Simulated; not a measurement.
## TiSb$_{2}$, a known structure type with other elements, at an estimated volume

```xyz
6
Lattice="5.9311 0.0000 0.0000 0.0000 6.6441 0.0000 0.0000 0.0000 3.2533" Properties=species:S:1:pos:R:3 pbc="T T T"
Sb    1.1162    4.2768    0.0000
Sb    4.8149    2.3673    0.0000
Sb    4.0818    5.6893    1.6266
Sb    1.8493    0.9548    1.6266
Ti    0.0000    0.0000    0.0000
Ti    2.9656    3.3220    1.6266
```

Method: PBE, spin-orbit coupling; PAW, plane waves to 420 eV, 3×3×6 Γ-centred mesh, fermi-dirac occupations (width 0.1 eV), atoms fixed.

No atom carries over 0.3 μB, and the net moment is 0.68 μB a cell; the state need not be the lowest.

- At the Fermi level: It is a metal, with about 7.7 states/eV a cell as the mean within 0.25 eV of the Fermi level, mostly Ti d (67 %) and Sb p (28 %).
- Formation energy: 0.12 eV an atom against the elements' usual phases (free molecules for gases, crystals otherwise, with no correction for O₂ or N₂), so at this geometry it isn't bound against them. Relaxing would lower it.
- Stress: The pressure is 19.3 GPa (compression positive), so with the atoms held at these fractions the cell would first expand. The principal stresses 12.9, 21.4, 23.7 GPa differ, so its shape would change too.
- Charges: Bader charges in e: Ti +1.09, Sb -0.54. In the mean Ti gives up most and Sb takes most.

Origin: a known structure type with other elements, at an estimated volume, so it need not be a known compound. Caveats: the k mesh is coarse if the cell is a metal; the SCF threshold is loose for a stress; atoms or cell far from equilibrium.

Run time: the run behind this (6 atoms in its input) needed 9.2 min of wall time on 2 threads (processor not recorded). The program was a development build.
